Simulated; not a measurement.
**GaN with Fe replacing Ga: ⁵⁷Fe Mössbauer parameters**

Cell: a supercell of GaN (wurtzite type, P6_3mc) built from an entry of the Crystallography Open Database (COD), with the ions relaxed around the defect (PBE).

Space group P3m1 (No. 156); a = 6.3600, c = 10.3320 Å, γ = 120.00°.

| site | Wyckoff | site symmetry | x | y | z |
| --- | --- | --- | --- | --- | --- |
| Fe | 1a | 3m. | 0.0000 | 0.0000 | 0.0002 |
| Ga2 | 1a | 3m. | 0.0000 | 0.0000 | 0.4993 |
| Ga3 | 3d | .m. | 0.9996 | 0.4998 | 0.9998 |
| Ga4 | 3d | .m. | 0.9999 | 0.5000 | 0.4997 |
| Ga9 | 3d | .m. | 0.1669 | 0.8331 | 0.2497 |
| Ga10 | 3d | .m. | 0.1667 | 0.8334 | 0.7497 |
| Ga15 | 1c | 3m. | 0.6667 | 0.3333 | 0.2497 |
| Ga16 | 1c | 3m. | 0.6667 | 0.3334 | 0.7497 |
| N17 | 1a | 3m. | 0.0000 | 0.0000 | 0.1891 |
| N18 | 1a | 3m. | 0.0000 | 0.0000 | 0.6878 |
| N19 | 3d | .m. | 0.0000 | 0.5000 | 0.1882 |
| N20 | 3d | .m. | 0.9998 | 0.4999 | 0.6882 |
| N25 | 3d | .m. | 0.1668 | 0.8332 | 0.4383 |
| N26 | 3d | .m. | 0.1673 | 0.8327 | 0.9379 |
| N31 | 1c | 3m. | 0.6667 | 0.3333 | 0.4382 |
| N32 | 1c | 3m. | 0.6667 | 0.3333 | 0.9381 |

One atom of each set is listed.

Computed with an electronic-structure code: DFT, r2SCAN, plane waves and PAW, scalar-relativistic, collinear spin, 500 eV cutoff, Γ-centred 4×4×2 k-points, Fermi–Dirac smearing 0.01 eV. Start moments as typed (μB): 5 on each Fe, none on the rest. The program fits them to the shells of the files, so those used differ somewhat.

Isomer shifts (against α-Fe) follow from the electron density at the nucleus, δ = α(ρ − ρ₀), with α = -0.330 mm s⁻¹ a₀³ and ρ₀ = 14889.24 a₀⁻³ from a line fitted to 9 measured compounds at this level of theory (rms miss 0.08 mm/s). ΔE_Q = ½eQV_zz(1 + η²/3)^½ with Q = 0.160 b for the 14.4 keV state. B_c is the Fermi-contact field along the atom's own moment; orbital and dipolar fields are not included.

Problem. Give the isomer shift and quadrupole splitting and contact field of each Fe site.

Solution. 

```json
{"site": "Fe", "atoms": "1", "first shell": "4 N at 1.95 Å", "ρ − ρ₀ (a₀⁻³)": "-0.17", "δ (mm/s)": "0.06", "ΔE_Q (mm/s)": "0.04", "η": "0.00", "|m| (μB)": "3.60", "B_c (T)": "-17.1"}
```



The defect repeats with the cell of 32 atoms, so it feels its images: sites between two images don't show the values beside a lone defect, and zeros or small values of η there can come from the images' arrangement. The program didn't check the stability of this electronic state in full, so a lower one may lie near. With these PAW files V_zz is typically within 2 to 3 % of all-electron values, but misses above 10 % occur on Fe. Semilocal functionals underestimate the core's spin polarisation, so contact fields of ionic iron come out too small in magnitude. On Fe B_c is a small difference of large parts, and can be wrong severalfold and even in sign.

The run behind this (32 atoms in its input) took 4.8 min of wall time on 4 threads of Arm Neoverse V2, with a peak memory of 3.9 GiB. Command: `dft run input.yaml --threads 4 --pin off --max-ram 10240MiB --backend cpu --events-out ev --progress --plain --runs-dir out`. The host was shared with other jobs. The program was a development build.
